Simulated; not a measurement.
# Molybdenum, bcc: revPBE0 after revPBE

Aim: see what exact exchange does to the levels, and what it costs. Spin polarisation is left out. The cell comes from an earlier revPBE relaxation. Exact exchange is dear, so the k-mesh is coarse, and revPBE is run on the same mesh for comparison.

Computed with an electronic-structure code (DFT, plane waves (420 eV) with PBE-made PAW files, scalar-relativistic; functionals as named at each step, unless a step says otherwise).

## Step 1: The system as given

Symmetry: Im-3m, No. 229, cubic system. The conventional cell has a = 3.173 Å, b = 3.173 Å, c = 3.173 Å, α = 90.00°, β = 90.00°, γ = 90.00°. Around Mo (site symmetry m-3m) lie 8 Mo at 2.75 Å.

Structure file:

```cif
data_structure
_symmetry_space_group_name_H-M 'P 1'
_symmetry_Int_Tables_number 1
_cell_length_a 2.7478
_cell_length_b 2.7478
_cell_length_c 2.7478
_cell_angle_alpha 109.471
_cell_angle_beta 109.471
_cell_angle_gamma 109.471
_cell_volume 15.97
loop_
_atom_site_label
_atom_site_type_symbol
_atom_site_fract_x
_atom_site_fract_y
_atom_site_fract_z
_atom_site_occupancy
Mo1 Mo 0.00000 0.00000 0.00000 1
```

## Step 2: revPBE on the coarse mesh

The run with revPBE.

input.yaml reads:

```yaml
crystal:
  lattice:
    - [-1.5864531608, 1.5864531608, 1.5864531608]
    - [1.5864531608, -1.5864531608, 1.5864531608]
    - [1.5864531608, 1.5864531608, -1.5864531608]
  atoms:
    - { symbol: Mo, position: [0.0, 0.0, 0.0] }
hamiltonian:
  xc: revpbe
  pseudopotentials:
    kind: paw
    paw:
      Mo: "pseudopotentials/Mo.paw"
basis:
  ecutwfc: 420
  fft_grid_basis: typed
kpoints:
  mp_grid: { grid: [7, 7, 7], shift: [0, 0, 0] }
magnetization:
  spin_polarized: false
scf:
  occupations: { method: fermi_dirac, width: 0.1 }
```

## Step 3: revPBE0 on the coarse mesh

The run with revPBE0.

Changes to input.yaml since step 2:

```diff
@@ -8,3 +8,3 @@
 hamiltonian:
-  xc: revpbe
+  xc: revpbe0
   pseudopotentials:
```

(Steps that only read results are left out.)

Q: Predict the outcome of this session. Wanted: revPBE: gap; revPBE0: gap.

**Answer**, as computed:

```
                             quantity                         value
                          revPBE: gap  none (levels filled in part)
                         revPBE0: gap  none (levels filled in part)
  revPBE0: SCF cycles, exchange loops                         28, 6
revPBE0: CPU time over that of revPBE                            28
```

What this shows: Both revPBE and revPBE0 leave levels filled in part. revPBE0 cost 28 times the CPU time of revPBE. revPBE0 needed 6 outer loops of the exchange operator. The total energies in the logs cannot be compared from one functional to another.

Timing: of two timed runs behind this, the shorter took 0.16 s of wall time and the longer 2.6 s, on 4 threads (processor not recorded). The program was a development build.
